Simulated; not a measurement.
**Where the states of MoP lie**

```
CELL_PARAMETERS angstrom
3.04768 0.00000 0.00000
-1.52384 2.63937 0.00000
0.00000 0.00000 8.12037
ATOMIC_POSITIONS crystal
Mo 0.33333 0.66667 0.03752
Mo 0.66667 0.33333 0.53752
P 0.33333 0.66667 0.33848
P 0.66667 0.33333 0.83848
```

The cell was built from the wurtzite type and relaxed in the same program, and has space group P6_3mc; it needn't be a known or the stable phase.

Level of theory: DFT, PBE, all-electron LAPW, scalar-relativistic.

The runs use a Γ-centred 10×10×5 k mesh, Fermi–Dirac smearing of 0.05 eV, basis error target 1 meV/atom, no spin polarisation.

States per eV and cell, averaged over 0.6 eV, from -12.4 to 5.4 eV, with energies (bin centres) from the Fermi level; empty bins are left out. The partial columns, the largest 3 alone, are projections on Löwdin-orthogonalised atomic shells (those that the program's projection atoms carry: the occupied ones and, for some elements, an empty d or f shell; other empty shells have no column), summed over atoms of an element. Weights on diffuse s and p shells depend on that basis and aren't pure angular character.

```csv
E (eV),total,Mo 4d,P 3p,P 3s
-12.2,0.33,0.01,0.01,0.17
-11.6,0.81,0.05,0.05,0.50
-11.0,1.08,0.11,0.09,0.69
-10.4,1.34,0.20,0.11,0.87
-9.8,2.22,0.44,0.10,1.54
-9.2,0.90,0.20,0.02,0.65
-6.2,0.02,0.00,0.01,0.00
-5.6,1.19,0.34,0.70,0.02
-5.0,3.66,1.20,2.09,0.07
-4.4,1.80,0.72,0.91,0.03
-3.8,2.91,1.30,1.38,0.08
-3.2,2.13,0.92,1.00,0.10
-2.6,2.73,1.44,1.06,0.10
-2.0,3.51,2.29,0.98,0.08
-1.4,4.94,3.54,1.05,0.05
-0.8,3.84,2.69,0.88,0.04
-0.2,3.59,2.65,0.52,0.09
0.4,3.18,2.11,0.70,0.06
1.0,1.90,1.55,0.21,0.02
1.6,1.81,1.37,0.33,0.03
2.2,1.84,1.32,0.36,0.07
2.8,2.30,1.54,0.47,0.16
3.4,3.78,2.27,1.03,0.26
4.0,1.88,0.83,0.83,0.08
4.6,3.09,1.32,1.31,0.09
5.2,2.39,0.92,1.09,0.10
```

Q: Which of the resolved shells contributes most within 0.3 eV of the Fermi level?

A: Mo 4d, with 69 % of all states there; P 3p follows with 18 %.

Q: Where is the centre of the filled Mo 4d states between -14 eV and the top of the filled states?

A: -2.58 eV from the Fermi level.

Run time: the run behind this (4 atoms in its input) took 41 s of wall time on one thread (processor not recorded). The program was a development build.
